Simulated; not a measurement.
# Trial structures of ZrTiS3: starts and ends

Level of theory: DFT PBE, scalar-relativistic, plane waves, PAW. Settings: cutoff 420 eV, Γ-centred meshes spaced at most about 0.3 Å⁻¹, and about 0.25 Å⁻¹ or finer for metals (2π included), Gaussian smearing. Collinear spin in cells that started with moments and kept them past the coarse steps, no spin elsewhere.

Each guess was relaxed in cell and atoms at zero pressure, within the symmetry of its start. All energies are static (0 K, no zero-point motion). Coordination counts S atoms around Ti and Zr (those within 1.25 times the shortest such distance or 1.15 times the sum of covalent radii; the shortest distance is added where it is long for a bond).

```csv
guess,made from,start group,V start (Å³/atom),end group,V end (Å³/atom),coordination at the end,gap on mesh (eV),largest moment (μB),E over the lowest end (meV/atom)
1,KPdF3 type,Pm-3m,19.0,Pm-3m (cubic perovskite),19.6,"Zr 12, Ti 6",0,-,353
2,ZnAgF3 type,Pm-3m,17.2,Pm-3m (cubic perovskite),24.1,"Zr 6, Ti 12 from 3.5 Å",0,1.9,460
3,random cell,P4/mmm,19.9,P4/mmm,22.9,"Zr 2, Ti 4",0,-,1043
4,Ba3SbN type,Pm-3m,23.3,?,?,?,?,?,?
5,VPbO3 type,P4mm,19.1,P4mm,22.2,"Zr 4, Ti 5",0,0.8,0
```

Guess 4 as it starts:

```
CELL_PARAMETERS angstrom
4.88508 0.00000 0.00000
0.00000 4.88508 0.00000
0.00000 0.00000 4.88508
ATOMIC_POSITIONS crystal
Zr 0.00000 0.00000 0.00000
Ti 0.50000 0.50000 0.50000
S 0.00000 0.50000 0.50000
S 0.50000 0.00000 0.50000
S 0.50000 0.50000 0.00000
```

Q: Predict the end of this guess and its energy over the lowest end.

A: It ends in the cubic perovskite type, space group Pm-3m (No. 221), with a = 4.623 Å, 19.8 Å³/atom and no gap, with moments up to 1.0 μB. It lies 0.34 eV/atom over the lowest end, above guess 5 and below guess 1. Counting S atoms around Ti and Zr, this end has Zr 12, Ti 6 and the lowest (guess 5) has Zr 4, Ti 5.

```xyz
5
Lattice="4.6234 0.0000 0.0000 0.0000 4.6234 0.0000 0.0000 0.0000 4.6234" Properties=species:S:1:pos:R:3 pbc="T T T"
Zr    0.0000    0.0000    0.0000
Ti    2.3117    2.3117    2.3117
S     0.0000    2.3117    2.3117
S     2.3117    0.0000    2.3117
S     2.3117    2.3117    0.0000
```

Formation energies are uncorrected and refer to the elements' standard structures at the same level.

Q: Is the lowest end bound against the elements?

A: Yes: its formation energy is −0.98 eV/atom. It lies below the elements, which doesn't yet make it stable against other compounds or structures.

The k mesh leaves some 4 meV/atom of noise in the energy of each metallic cell. The reference form of S is held partly by dispersion forces, which this level lacks. The magnetic state reached may not be the lowest. Cells relaxed within their symmetry can be saddle points. A lower structure may well exist outside this small set. Some candidate types were left out of the draw beforehand, so a known form may be missing.

Time and hardware: 5 of the runs behind this (PBE cell relaxation; inputs of 5 atoms) needed 6.5 s to 2.1 min of wall time each (median 14 s), on one thread of AMD EPYC 9R45 (Zen 5). Launch command: `dft run input.yaml --threads 1 --pin off --max-ram 2560MiB --backend cpu --events-out ev --progress --plain --runs-dir out`. The hosts were shared, and the program was a development build.
